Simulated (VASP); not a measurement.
**Al: single point with PBE**

Crystal: Al.

```
Al
1.0
     0.00000    3.02335    3.02335
     3.02335    0.00000    3.02335
     3.02335    3.02335    0.00000
Al
2
Direct
  0.00000 0.00000 0.00000
  0.25000 0.25000 0.25000
```

This isn't the form of Al at room conditions, which is fcc.

- Program: VASP 6.6.1
- Task: single point
- Functional: PBE
- Potentials or basis: VASP PAW PBE potentials, release 64 (Al)
- Cutoff: 520 eV
- k mesh: 9 × 9 × 9
- Occupations: fermi-dirac, width 0.08 eV
- Spin: no spin polarisation

```json
{
  "Pressure": "0.0 GPa",
  "Band gap on the k mesh": "none (metal or under the smearing width)"
}
```

Levels at points of the mesh, in eV from the Fermi level:
| k point | band 1 | band 2 | band 3 | band 4 | band 5 | band 6 |
| --- | --- | --- | --- | --- | --- | --- |
| (0.00, 0.00, 0.00) | -7.86 | 2.09 | 2.09 | 2.09 | 3.94 | 3.94 |

Wall time 12 s on 1 thread of Intel(R) Xeon(R) Platinum 8488C (Sapphire Rapids), on a shared host, peak memory 0.16 GiB.
